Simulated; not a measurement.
Method: DFT PBE, scalar-relativistic, plane waves, PAW. Settings: cutoff 420 eV, Γ-centred meshes spaced at most about 0.3 Å⁻¹, and about 0.25 Å⁻¹ or finer for metals (2π included), Gaussian smearing. No spin polarisation.

Each guess is relaxed in cell and atoms at zero pressure, on a coarse mesh first where it starts far from rest and then on a converged one. The steps can't lower the symmetry of the start, but it can rise. Energies are static (0 K, no zero-point motion).

Two unrelaxed guesses for BeAl6:

A.

```
Be Al
1.0
     2.64147   -3.89409    0.00000
     2.64147    3.89409    0.00000
     0.00000    0.00000    4.84278
Be Al
1 6
Direct
  0.50000 0.50000 0.50000
  0.00323 0.67575 0.00000
  0.99677 0.32425 0.00000
  0.67575 0.00323 0.00000
  0.32425 0.99677 0.00000
  0.87506 0.12494 0.50000
  0.12494 0.87506 0.50000
```

B.

```
Be Al
1.0
     4.67755    0.00000    0.00000
     0.00000    4.67755    0.00000
     0.00000    0.00000    4.67755
Be Al
1 6
Direct
  0.00000 0.00000 0.00000
  0.50000 0.00000 0.00000
  0.00000 0.50000 0.00000
  0.00000 0.00000 0.50000
  0.00000 0.50000 0.50000
  0.50000 0.00000 0.50000
  0.50000 0.50000 0.00000
```

Task: Where do they end, and which end is lower?

Result: A ends lower, by 0.42 eV/atom. A: Cmmm at 14.2 Å³/atom → Cmmm at 16.9 Å³/atom; B: Pm-3m at 14.6 Å³/atom → Pm-3m at 20.4 Å³/atom. Counting all near atoms (those within 1.25 times the shortest distance at each site; a slash parts the counts of unlike sites), the end of A has Be 10, Al 10/11 and the end of B has Be 6, Al 4/6. End of A. Conventional cell: a = 5.629 Å, b = 11.234 Å, c = 3.751 Å. Around Be lie 10 Al at 2.70–2.71 Å; Al on a site of symmetry m is surrounded by 8 Al at 2.61–3.01 Å and 2 Be at 2.70 Å; Al on a site of symmetry m2m has 1 Be at 2.71 Å and 10 Al at 2.75–2.83 Å. End of B. Conventional cell: a = 5.224 Å. Be is surrounded by 6 Al at 2.61 Å; Al on its first site has 2 Be at 2.61 Å and 4 Al at 2.61 Å; Al on its second site has 4 Al at 2.61 Å.

Ends held by symmetry can be saddle points. Even the lowest of the cells shown lies +0.18 eV/atom against the elements. Some structure types and database cells were kept out of the candidates from the start, so a known form may be missing.
